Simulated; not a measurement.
NiAs-type LuSb

The computed numbers are results of PBE, scalar-relativistic (no spin polarisation) in a plane-wave PAW code at 420 eV, 8×8×6 k-mesh, Gaussian smearing of 0.05 eV; PAW files: the program's generated set soft_2.

```xyz
4
Lattice="4.2996 0.0000 0.0000 -2.1498 3.7236 0.0000 0.0000 0.0000 7.2455" Properties=species:S:1:pos:R:3 pbc="T T T"
Lu    0.0000    0.0000    0.0000
Lu    0.0000    0.0000    3.6227
Sb    0.0000    2.4824    1.8114
Sb    2.1498    1.2412    5.4341
```

This is a trial structure: such lanthanide and actinide compounds mostly take the rock-salt structure.

The cell has space group P6_3/mmc (read at 0.01 Å). In it the stress is 0.00, 0.00, 0.02, 0.00, 0.00, 0.00 GPa and the largest force component 0.000 eV/Å. Each change below starts from this cell, without further relaxation. Stress is in GPa, positive in compression, in the order xx, yy, zz, yz, xz, xy; energies are counted from the cell above and are free energies with the smearing's entropy, which match forces and stress in a metal.

Q: What happens when atom 3 (Sb) is moved by 0.20 Å along x?

A: The energy changes by 94.0 meV per cell, and the force on it along the shift is -0.933 eV/Å (−F/u = 4.66 eV/Å²). Stress: 0.29, 0.19, 0.68, 0.00, 0.00, 1.24.
| atom | Fx (eV/Å) | Fy | Fz |
| --- | --- | --- | --- |
| Lu1 | 0.399 | 0.098 | -0.135 |
| Lu2 | 0.399 | 0.098 | 0.135 |
| Sb3 | -0.933 | -0.201 | 0.000 |
| Sb4 | 0.135 | 0.005 | 0.000 |
In a harmonic crystal the energy would rise by −½F·u = ½ × 4.66 × 0.20² eV = 93.3 meV, which matches.

Q: What happens when atom 3 (Sb) is moved by 0.02 Å along z?

A: The energy changes by 1.3 meV per cell, and the force on it along the shift is -0.135 eV/Å (−F/u = 6.74 eV/Å²). Stress: 0.01, 0.01, 0.02, 0.00, 0.00, 0.00.
```
atom  Fx (eV/Å)     Fy      Fz
 Lu1      0.000  0.000   0.050
 Lu2      0.000  0.000   0.052
 Sb3      0.000  0.000  -0.135
 Sb4      0.000  0.000   0.033
```
In a harmonic crystal the energy would rise by −½F·u = ½ × 6.74 × 0.02² eV = 1.3 meV, which matches.

Q: A single strain component, atoms carried along, gave the stress -0.38, -0.38, -1.25, 0.00, 0.00, 0.00. Which component, and about how large?

A: An engineering strain of 1 % in zz; the energy changes by 4.5 meV per cell.

Q: What stress follows from an engineering strain of 3 % in xz, atoms carried along?

A: 0.11, 0.04, 0.12, 0.00, -1.65, 0.00 GPa; the energy changes by 17.9 meV per cell.
```
atom  Fx (eV/Å)      Fy     Fz
 Lu1      0.000   0.000  0.000
 Lu2      0.000   0.000  0.000
 Sb3      0.000  -0.014  0.000
 Sb4      0.000   0.014  0.000
```
The change of the stress over the strain gives a clamped-atom stiffness of about 55 GPa for this component.
In a harmonic crystal the energy would rise by V(½Cε² − σ₀ε), with σ₀ the stress of the unstrained cell, = 17.9 meV, which matches.

Q: All atoms and the cell are disturbed at random:
```
CELL_PARAMETERS angstrom
4.33666 0.01325 -0.00928
-2.15685 3.75771 -0.00917
-0.01564 -0.02687 7.28749
ATOMIC_POSITIONS crystal
Lu 0.99836 0.00489 0.99738
Lu 0.99467 0.00220 0.50297
Sb 0.34793 0.65885 0.24762
Sb 0.65904 0.33406 0.75203
```
Give the energy change, the stress and the forces.

A: 44.7 meV per cell; stress -1.45, -1.32, -1.25, 0.41, 0.20, 0.34 GPa.
```tsv
atom	Fx (eV/Å)	Fy	Fz
Lu1	0.125	-0.107	0.214
Lu2	0.153	-0.053	-0.230
Sb3	-0.370	0.128	0.131
Sb4	0.092	0.031	-0.115
```

Q: All atoms and the cell are disturbed at random:
```
CELL_PARAMETERS angstrom
4.29674 0.04116 0.03506
-2.11272 3.69910 0.02368
0.05909 0.08019 7.16978
ATOMIC_POSITIONS crystal
Lu 0.02684 0.02990 0.00553
Lu 0.99627 0.97370 0.50430
Sb 0.30646 0.67027 0.24571
Sb 0.67043 0.32613 0.74446
```
Give the energy change, the stress and the forces.

A: 182.2 meV per cell; stress 1.16, 1.36, 2.56, -1.07, -0.97, -1.78 GPa.
| atom | Fx (eV/Å) | Fy | Fz |
| --- | --- | --- | --- |
| Lu1 | -0.458 | -0.330 | -0.486 |
| Lu2 | -0.354 | 0.519 | -0.186 |
| Sb3 | 0.933 | -0.147 | 0.283 |
| Sb4 | -0.122 | -0.042 | 0.389 |

Scalar-relativistic only: spin–orbit splittings of the heavy atoms' levels are missing.

Cost: 7 timed runs behind this (PBE single point; inputs of 4 atoms) needed 7 to 67 s of wall time each (median 50 s), on 2 threads of Arm Neoverse V2. Launch command: `dft run input.yaml --threads 2 --pin off --max-ram 2662MiB --backend cpu --events-out ev --progress --plain --runs-dir out`. The hosts were shared with other jobs. The program was a development build.
